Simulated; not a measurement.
# ZrGeS (element-swapped structure): how the settings move a single-point run

How sensitive is a single-point run of ZrGeS (element-swapped structure) to its settings? A reference run comes first, then four runs with altered input.

Method: reference: DFT r2SCAN, plane waves, PAW, scalar-relativistic, no spin polarisation.

### Step 1. The structure to begin with

It takes space group P4/nmm (No. 129, tetragonal). The conventional cell has a = 3.644 Å, b = 3.644 Å, c = 8.137 Å, α = 90.00°, β = 90.00°, γ = 90.00°. Ge (site symmetry -4m2) is surrounded by 4 Ge at 2.58 Å and 4 Zr at 2.84 Å. Zr (site symmetry 4mm) is surrounded by 5 S at 2.74 to 2.85 Å and 4 Ge at 2.84 Å. Around S (site symmetry 4mm) lie 5 Zr at 2.74 to 2.85 Å.

As a file:

```cif
data_structure
_symmetry_space_group_name_H-M 'P 1'
_symmetry_Int_Tables_number 1
_cell_length_a 3.6441
_cell_length_b 3.6441
_cell_length_c 8.1374
_cell_angle_alpha 90.000
_cell_angle_beta 90.000
_cell_angle_gamma 90.000
_cell_volume 108.06
loop_
_atom_site_label
_atom_site_type_symbol
_atom_site_fract_x
_atom_site_fract_y
_atom_site_fract_z
_atom_site_occupancy
Ge1 Ge 0.00000 0.00000 0.00000 1
Ge2 Ge 0.50000 0.50000 0.00000 1
Zr1 Zr 0.00000 0.50000 0.26800 1
Zr2 Zr 0.50000 0.00000 0.73200 1
S1 S 0.00000 0.50000 0.61800 1
S2 S 0.50000 0.00000 0.38200 1
```

### Step 2. Baseline

input.yaml

```yaml
crystal:
  lattice:
    - [3.644059, 0.0, 0.0]
    - [0.0, 3.644059, 0.0]
    - [0.0, 0.0, 8.137412]
  atoms:
    - { symbol: Ge, position: [0.0, 0.0, 0.0] }
    - { symbol: Ge, position: [0.5, 0.5, 0.0] }
    - { symbol: Zr, position: [0.0, 0.5, 0.268] }
    - { symbol: Zr, position: [0.5, 0.0, 0.732] }
    - { symbol: S, position: [0.0, 0.5, 0.618] }
    - { symbol: S, position: [0.5, 0.0, 0.382] }
  symmetry: { tolerance: 0.0003 }
kpoints:
  mp_grid: { grid: [5, 5, 3], shift: [0, 0, 0] }
magnetization:
  spin_polarized: false
scf:
  occupations: { method: gaussian, width: 0.0352 }
hamiltonian:
  pseudopotentials: { kind: paw }
  xc: r2scan
basis:
  ecutwfc: 500
output:
  forces: true
  stress: true
  eigenvalues: true
  write_density: true
  write_potential: true
  elf: true
  volumetric_format: npy
```

Launch:

```sh
> dft run input.yaml --threads 1 --pin off --max-ram 2560MiB --backend cpu --events-out ev --progress --plain --runs-dir out
```

What it wrote, cut to the lines that bear on the results:

```text
Warning: RAYON_NUM_THREADS=1 ignored (pool sized by the plan → 1); use --threads N
[...]
Pseudopotentials: kind: paw
Pseudopotential: Ge, paw, valence charge 14, recommended cutoff 500 eV (meta_gga), Ge.paw
Pseudopotential: Zr, paw, valence charge 12, recommended cutoff 500 eV (meta_gga), Zr.paw
Pseudopotential: S, paw, valence charge 6, recommended cutoff 500 eV (meta_gga), S.paw
Functional definition: r2SCAN
[...]
Crystal: 6 atoms, lattice volume = 108.058 Å³
Basis set: ecut = 500 eV, 2725 PW (Γ), exchange–correlation on 108×108×240 points (64 copies of the dense FFT grid, shifted against one another)
Bands: 39, of which v1, the nominal top of the filled ones, is band 32 counted from 1 (31 counted from 0)
Symmetry: 16 space group operations
Space group: P4/nmm (ITA 129), of the structure as read, at distance tolerance 1.4e-3 Å
k-points: 12 of 75
[...]
SCF iter   1: F=—  HF=-18815.094176 eV  |F-HF|=—  |Δ(HF+E_count)|=         —  Δρ=8.42e-3  dr2=9.54e-2  dr2_τ=3.39e-2  ethr=1.77e-3  ⟨swp⟩=6.5  Hψ=2029  notcnv=0
[...]
SCF iter   8: F=-18815.220558 eV  HF=-18815.220558 eV  |F-HF|=4.65e-9  |Δ(HF+E_count)|=   6.81e-8  Δρ=2.48e-6  dr2=6.49e-9  dr2_τ=4.20e-10  ethr=1.56e-10  ⟨swp⟩=13.2  Hψ=3013  notcnv=0
[...]
SCF converged after 8 iterations
Free energy (F): -18815.220558 eV
[...]
E sigma→0 (E₀):  -18815.219340 eV
Entropy (-TS):   -0.002436 eV (-0.406 meV/atom)
Fermi energy:    13.328727 eV
[...]
--- Forces (eV/Å), atoms counted from 1 ---
  atom   1  Ge    -0.00000000     0.00000000    -0.00000000
  atom   2  Ge     0.00000000     0.00000000     0.00000000
  atom   3  Zr    -0.00000000     0.00000000     0.86126073
  atom   4  Zr     0.00000000     0.00000000    -0.86126073
  atom   5  S      0.00000000     0.00000000     0.35847200
  atom   6  S     -0.00000000     0.00000000    -0.35847200
[...]
--- Stress (GPa, compression-positive) ---
       -1.210282      -0.000000       0.000000
       -0.000000      -1.210282      -0.000000
        0.000000      -0.000000       0.057489
  P = ⅓ Tr σ = -0.7877 GPa (-7.877 kbar)
--- Band table (eV; the first three rows and the last of 12) ---
[...]
```

Wall time 8 s (1 thread of Intel Xeon 6975P-C (Granite Rapids), shared host); peak memory 0.6 GiB.

### Step 3. Changed: occupations.method tetrahedron_uncorrected, width left out

Changes to input.yaml since step 2:

```diff
@@ -18,3 +18,3 @@
 scf:
-  occupations: { method: gaussian, width: 0.0352 }
+  occupations: { method: tetrahedron_uncorrected }
 hamiltonian:
@@ -28,5 +28 @@
   eigenvalues: true
-  write_density: true
-  write_potential: true
-  elf: true
-  volumetric_format: npy
```

Launch:

```sh
> dft run input.yaml --threads 1 --pin off --max-ram 2560MiB --backend cpu --events-out ev --progress --plain --runs-dir out
```

What it wrote, cut to the lines that bear on the results:

```text
Warning: RAYON_NUM_THREADS=1 ignored (pool sized by the plan → 1); use --threads N
band count auto-derived: 40 (N_el = 64.0; filled up to band 32; 39 by the electrons, moments and atoms)
[...]
Pseudopotentials: kind: paw
Pseudopotential: Ge, paw, valence charge 14, recommended cutoff 500 eV (meta_gga), Ge.paw
Pseudopotential: Zr, paw, valence charge 12, recommended cutoff 500 eV (meta_gga), Zr.paw
Pseudopotential: S, paw, valence charge 6, recommended cutoff 500 eV (meta_gga), S.paw
Functional definition: r2SCAN
[...]
Crystal: 6 atoms, lattice volume = 108.058 Å³
Basis set: ecut = 500 eV, 2725 PW (Γ), exchange–correlation on 108×108×240 points (64 copies of the dense FFT grid, shifted against one another)
Bands: 40, of which v1, the nominal top of the filled ones, is band 32 counted from 1 (31 counted from 0)
Symmetry: 16 space group operations
[...]
SCF iter   8: F=-18815.206378 eV  HF=-18815.206378 eV  |F-HF|=1.21e-8  |Δ(HF+E_count)|=   2.30e-7  Δρ=4.31e-6  dr2=3.91e-8  dr2_τ=1.42e-9  ethr=1.56e-10  ⟨swp⟩=6.1  Hψ=2187  notcnv=0
[...]
SCF converged after 8 iterations
Free energy (F): -18815.206378 eV
[...]
E sigma→0 (E₀):  -18815.206378 eV
Entropy (-TS):   -0.001237 eV (-0.206 meV/atom)
Fermi energy:    13.306153 eV
[...]
--- Forces (eV/Å), atoms counted from 1 ---
  atom   1  Ge    -0.00000000     0.00000000    -0.00000000
  atom   2  Ge     0.00000000     0.00000000     0.00000000
  atom   3  Zr    -0.00000000     0.00000000     0.67040434
  atom   4  Zr     0.00000000     0.00000000    -0.67040434
  atom   5  S      0.00000000     0.00000000     0.38229972
  atom   6  S     -0.00000000     0.00000000    -0.38229972
[...]
--- Stress (GPa, compression-positive) ---
       -1.302283      -0.000000       0.000000
       -0.000000      -1.302283      -0.000000
        0.000000      -0.000000       0.519252
  P = ⅓ Tr σ = -0.6951 GPa (-6.951 kbar)
--- Band table (eV; the first three rows and the last of 12) ---
[...]
```

It took 6.2 s on 1 thread of Intel Xeon 6975P-C (Granite Rapids), shared host; peak memory 0.62 GiB.

Changing the smearing moves the energy by +2.2 meV/atom (σ→0 values), and the largest force goes from 0.86 to 0.67 eV/Å.

### Step 4. Variant: starting moments, spin_polarized true

input.yaml

```yaml
crystal:
  lattice:
    - [3.644059, 0.0, 0.0]
    - [0.0, 3.644059, 0.0]
    - [0.0, 0.0, 8.137412]
  atoms:
    - { symbol: Ge, position: [0.0, 0.0, 0.0], spin: 0.2 }
    - { symbol: Ge, position: [0.5, 0.5, 0.0], spin: 0.2 }
    - { symbol: Zr, position: [0.0, 0.5, 0.268], spin: 0.2 }
    - { symbol: Zr, position: [0.5, 0.0, 0.732], spin: 0.2 }
    - { symbol: S, position: [0.0, 0.5, 0.618], spin: 0.2 }
    - { symbol: S, position: [0.5, 0.0, 0.382], spin: 0.2 }
  symmetry: { tolerance: 0.0003 }
kpoints:
  mp_grid: { grid: [5, 5, 3], shift: [0, 0, 0] }
magnetization:
  spin_polarized: true
scf:
  occupations: { method: gaussian, width: 0.0352 }
hamiltonian:
  pseudopotentials: { kind: paw }
  xc: r2scan
basis:
  ecutwfc: 500
output:
  forces: true
  stress: true
  eigenvalues: true
  write_density: true
  write_potential: true
  elf: true
  volumetric_format: npy
```

Launch:

```sh
> dft run input.yaml --threads 1 --pin off --max-ram 2560MiB --backend cpu --events-out ev --progress --plain --runs-dir out
```

What it wrote, cut to the lines that bear on the results:

```text
Warning: RAYON_NUM_THREADS=1 ignored (pool sized by the plan → 1); use --threads N
[...]
Pseudopotentials: kind: paw
Pseudopotential: Ge, paw, valence charge 14, recommended cutoff 500 eV (meta_gga), Ge.paw
Pseudopotential: Zr, paw, valence charge 12, recommended cutoff 500 eV (meta_gga), Zr.paw
Pseudopotential: S, paw, valence charge 6, recommended cutoff 500 eV (meta_gga), S.paw
Functional definition: r2SCAN
[...]
Crystal: 6 atoms, lattice volume = 108.058 Å³
Basis set: ecut = 500 eV, 2725 PW (Γ), exchange–correlation on 108×108×240 points (64 copies of the dense FFT grid, shifted against one another)
Bands: 40, of which v1, the nominal top of the filled ones, is band 32 counted from 1 (31 counted from 0)
Symmetry: 16 space group operations
Space group: P4/nmm (ITA 129), of the structure as read, at distance tolerance 1.4e-3 Å
Magnetic group: BNS 129.411 (UNI 1071), of the structure as read, at distance tolerance 1.4e-3 Å
k-points: 12 of 75
[...]
Starting moments: Σ|m| = 1.2 μB on 6 of 6 sites
[...]
WARN: the starting moments were not kept: the SCF closed with an absolute magnetisation of 1.8e-5 μB, where they sum to 1.2 μB in size (6 sites). That is at most 0.1 of that sum. Measured as dr2_m measures the in/out step, that magnetisation stands 2.1e-11 eV from none, at or under the [...]
Spin contamination: 0.0000 ħ² per cell (⟨S²⟩ above its minimum at these occupations)
Per-site moments (μB) at R_I (Å): [(1.1854363674615514e-6, 1.0629047673518461), (1.185436367411047e-6, 1.0629047673518461), (4.08627686687623e-6, 1.1296887169051462), (4.086276866814378e-6, 1.1296887169051462), (-8.713408268733454e-8, 1.1296887169051462), (-8.71340827735136e-8, 1.1296887169051462)]
Free energy (F): -18815.220558 eV
[...]
E sigma→0 (E₀):  -18815.219340 eV
Entropy (-TS):   -0.002436 eV (-0.406 meV/atom)
Fermi energy:    13.328744 eV
[...]
--- Forces (eV/Å), atoms counted from 1 ---
  atom   1  Ge    -0.00000000     0.00000000    -0.00000000
  atom   2  Ge     0.00000000     0.00000000     0.00000000
  atom   3  Zr    -0.00000000     0.00000000     0.86126900
  atom   4  Zr     0.00000000     0.00000000    -0.86126900
  atom   5  S      0.00000000     0.00000000     0.35849194
  atom   6  S     -0.00000000     0.00000000    -0.35849194
[...]
--- Stress (GPa, compression-positive) ---
       -1.210323      -0.000000       0.000000
       -0.000000      -1.210323      -0.000000
        0.000000      -0.000000       0.057478
  P = ⅓ Tr σ = -0.7877 GPa (-7.877 kbar)
--- Band table (eV; the first three rows and the last of 24) ---
[...]
```

Wall time 34 s (1 thread of Intel Xeon 6975P-C (Granite Rapids), shared host); peak memory 0.7 GiB.

With the changed spin polarisation the energy stays within 0.5 meV/atom: no moment survives, so both runs end on the same non-magnetic state.

### Step 5. Changing settings: mp_grid.grid [6, 6, 4], dispersion d3bj, ecutwfc 600 eV

Changes to input.yaml since step 2:

```diff
@@ -14,3 +14,3 @@
 kpoints:
-  mp_grid: { grid: [5, 5, 3], shift: [0, 0, 0] }
+  mp_grid: { grid: [6, 6, 4], shift: [0, 0, 0] }
 magnetization:
@@ -22,4 +22,5 @@
   xc: r2scan
+  dispersion: d3bj
 basis:
-  ecutwfc: 500
+  ecutwfc: "600 eV"
 output:
@@ -28,5 +29 @@
   eigenvalues: true
-  write_density: true
-  write_potential: true
-  elf: true
-  volumetric_format: npy
```

Launch:

```sh
> dft run input.yaml --threads 1 --pin off --max-ram 2560MiB --backend cpu --events-out ev --progress --plain --runs-dir out
```

What it wrote, cut to the lines that bear on the results:

```text
Warning: the engine holds no damping parameters fitted to this dispersion correction and functional, so the run takes those fitted to r2scan beside the three-body term, which d3bj leaves out (hamiltonian.dispersion, under Limitations)
Warning: RAYON_NUM_THREADS=1 ignored (pool sized by the plan → 1); use --threads N
[...]
Pseudopotentials: kind: paw
Pseudopotential: Ge, paw, valence charge 14, recommended cutoff 500 eV (meta_gga), Ge.paw
Pseudopotential: Zr, paw, valence charge 12, recommended cutoff 500 eV (meta_gga), Zr.paw
Pseudopotential: S, paw, valence charge 6, recommended cutoff 500 eV (meta_gga), S.paw
Functional definition: r2SCAN
[...]
Crystal: 6 atoms, lattice volume = 108.058 Å³
Basis set: ecut = 600 eV, 3585 PW (Γ), exchange–correlation on 120×120×288 points (64 copies of the dense FFT grid, shifted against one another)
Bands: 39, of which v1, the nominal top of the filled ones, is band 32 counted from 1 (31 counted from 0)
Symmetry: 16 space group operations
[...]
SCF iter   1: F=—  HF=-18816.497418 eV  |F-HF|=—  |Δ(HF+E_count)|=         —  Δρ=9.12e-3  dr2=1.27e-1  dr2_τ=3.29e-2  ethr=1.77e-3  ⟨swp⟩=6.4  Hψ=5028  notcnv=0
[...]
SCF iter   7: F=-18816.620962 eV  HF=-18816.620962 eV  |F-HF|=2.20e-8  |Δ(HF+E_count)|=   3.91e-7  Δρ=6.96e-6  dr2=5.24e-8  dr2_τ=4.08e-9  ethr=1.56e-10  ⟨swp⟩=5.0  Hψ=5354  notcnv=0
[...]
SCF converged after 7 iterations
Free energy (F): -18816.620962 eV
[...]
E sigma→0 (E₀):  -18816.620931 eV
Entropy (-TS):   -0.000063 eV (-0.010 meV/atom)
Fermi energy:    13.158166 eV
[...]
--- Forces (eV/Å), atoms counted from 1 ---
  atom   1  Ge    -0.00000000     0.00000000    -0.00000000
  atom   2  Ge     0.00000000     0.00000000     0.00000000
  atom   3  Zr    -0.00000000     0.00000000     0.80054073
  atom   4  Zr     0.00000000     0.00000000    -0.80054073
  atom   5  S      0.00000000     0.00000000     0.46335352
  atom   6  S     -0.00000000     0.00000000    -0.46335352
[...]
--- Stress (GPa, compression-positive) ---
       -2.936717      -0.000000       0.000000
       -0.000000      -2.936717      -0.000000
        0.000000      -0.000000      -2.905203
  P = ⅓ Tr σ = -2.9262 GPa (-29.262 kbar)
--- Band table (eV; the first three rows and the last of 30) ---
[...]
```

Run time: 18 s. Hardware: 1 thread of Intel Xeon 6975P-C (Granite Rapids), shared host; peak memory 0.79 GiB.

The energy moves by -233.4 meV/atom, nearly all of it the dispersion term itself (-214.7 meV/atom); that offset belongs to the model and is no gain or loss of stability; the pressure goes from -0.8 to -2.9 GPa, the mesh shows a spacing of 0.12 eV at the Fermi level, which on a coarse mesh need not be a gap and the largest force goes from 0.86 to 0.80 eV/Å. The damping parameters are borrowed, as the log notes.

### Step 6. A further run, with the input changed

Changes to input.yaml since step 2:

```diff
@@ -19,5 +19,6 @@
   occupations: { method: gaussian, width: 0.0352 }
+  max_iter: 80
 hamiltonian:
   pseudopotentials: { kind: paw }
-  xc: r2scan
+  xc: gga
 basis:
@@ -28,5 +29 @@
   eigenvalues: true
-  write_density: true
-  write_potential: true
-  elf: true
-  volumetric_format: npy
```

Launch:

```sh
> dft run input.yaml --threads 1 --pin off --max-ram 2560MiB --backend cpu --events-out ev --progress --plain --runs-dir out
```

What it wrote:

```text
Error: YAML parse error: error: line 23 column 7: hamiltonian.xc: unknown variant `gga`, expected one of `lda`, `lda-pw`, `pw92`, `pbe`, `pbesol`, `rpbe`, `revpbe`, `blyp`, `pbe0`, `revpbe0`, `b3lyp`, `b3lyp5`, `hse06`, `wpbeh`, `hiss`, `lc_wpbe`, `cam_b3lyp`, `hf`, `r2scan`, `r2scanh`, `r2scan0`, `r2scan50`
  --> <input>:23:7
   |
21 | hamiltonian:
22 |   pseudopotentials: { kind: paw }
23 |   xc: gga
   |       ^ hamiltonian.xc: unknown variant `gga`, expected one of `lda`, `lda-pw`, `pw92`, `pbe`, `pbesol`, `rpbe`, `revpbe`, `blyp`, `pbe0`, `revpbe0`, `b3lyp`, `b3lyp5`, `hse06`, `wpbeh`, `hiss`, `lc_wpbe`, `cam_b3lyp`, `hf`, `r2scan`, `r2scanh`, `r2scan0`, `r2scan50`
24 | basis:
25 |   ecutwfc: 500
   |
```

Wall time 0.02 s (1 thread of Intel Xeon 6975P-C (Granite Rapids), shared host); peak memory 0.07 GiB.

### Step 7. Diagnosis

Nothing was computed: the input was turned down at the start. Its message: «line 23 column 7: hamiltonian.xc: unknown variant `gga`, expected one of `lda`, `lda-pw`, `pw92`, `pbe`, `pbesol`, `rpbe`, `revpbe`, `blyp`, ...»

Look at the input: hamiltonian.xc is gga. The method's name matches nothing in the program's list.

What to do: set hamiltonian.xc to r2scan. Any name on the list would pass the check; a listed functional of a like name need not be the same functional.

### Step 8. All runs together

| run | ending | energy change | pressure (GPa) | gap (eV) | force (eV/Å) | cycles | time |
| --- | --- | --- | --- | --- | --- | --- | --- |
| reference | converged | 0 | -0.8 | 0.00 | 0.86 | 8 | 8 s |
| 1: occupations.method tetrahedron_uncorrected, width left out | converged | +2.2 meV/atom (σ→0) | -0.7 | 0.00 | 0.67 | 8 | 6.2 s |
| 2: starting moments, spin_polarized true | converged | 0.0 meV/atom | -0.8 | 0.00 | 0.86 | 21 | 34 s |
| 3: mp_grid.grid [6, 6, 4], dispersion d3bj, ecutwfc 600 eV | converged | -233.4 meV/atom (offset of the dispersion model) | -2.9 | 0.12 | 0.80 | 7 | 18 s |
| 4: xc gga | refused | - | - | - | - | - | 0.02 s |

Times don't compare one to one where runs were asked for different outputs or read a saved state (see the inputs); cycles may leave out searches for a lower state.

Residual by cycle in the longest SCF loop of each run; runs are numbered as in the table. The quantity is the density residual dr2, in eV.

| cycle | reference | run 1 | run 2 | run 3 |
| --- | --- | --- | --- | --- |
| 1 | 0.0954 | 0.109 | 9.38 | 0.127 |
| 3 | 0.00198 | 0.00198 | 0.295 | 0.0019 |
| 5 | 1.6e-5 | 8.2e-5 | 0.117 | 1.2e-5 |
| 6 | 1.9e-6 | 1.1e-5 | 0.0102 | 1.2e-6 |
| 8 | 6.5e-9 | 3.9e-8 | 8.1e-4 | - |
| 10 | - | - | 2.7e-5 | - |
| 12 | - | - | 2.6e-6 | - |
| 14 | - | - | 3.9e-7 | - |
| 16 | - | - | 1.6e-8 | - |
| 17 | - | - | 3.5e-9 | - |
| 19 | - | - | 9.3e-10 | - |
| 21 | - | - | 1.0e-10 | - |

The pressure spans -2.9 to -0.7 GPa over the reference and the converged variants. The gap spans 0.00 to 0.12 eV over the reference and the converged variants (gaps read on unlike meshes, which can miss the band edges). 1 of the 4 altered inputs did not end normally.

The reference is no final answer either: its mesh is coarse for a cell with so small a gap or none; the structure is made up and not relaxed.
